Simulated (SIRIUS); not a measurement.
Crystal: AgAu.

```
CELL_PARAMETERS angstrom
3.05738 0.00000 0.00000
0.00000 3.05738 0.00000
0.00000 0.00000 4.29529
ATOMIC_POSITIONS crystal
Ag 0.00000 0.00000 0.00000
Au 0.50000 0.50000 0.50000
```

The cell was built by a generator and needn't be a form met in nature.

```yaml
Program: SIRIUS 7.12.0
Task: single point
Functional: PBE
Potentials_or_basis: all-electron FP-LAPW
Cutoff: 164 eV
Basis: apw+lo standard
k_mesh: 9 × 9 × 6
Occupations: fermi-dirac, width 0.05 eV
Spin: no spin polarisation
```

On this cell: largest force under 0.003 eV/Å; band gap on the k mesh none (metal or under the smearing width).

The same run follows on a disturbed copy (atoms moved at random):

```
Ag Au
1.0
     3.05738    0.00000    0.00000
     0.00000    3.05738    0.00000
     0.00000    0.00000    4.29529
Ag Au
1 1
Cartesian
  0.0263 -0.0094 -0.0295
  1.5104 1.5387 2.1473
```

Task: What changes?

Result: The energy (extrapolated to zero smearing) moves by +1.2 meV/atom; largest force 0.095 eV/Å; band gap on the k mesh none (metal or under the smearing width).

Forces in eV/Å, atoms in the order of the input:
```
Ag  -0.050  0.022  0.078
Au   0.049 -0.021 -0.075
```

Run times: of two timed runs behind this (PBE single point; inputs of 2 atoms), the shorter needed 2 min of wall time and the longer 5.1 min, on one thread of Arm Neoverse V1. The hosts were shared, so the times are rough.
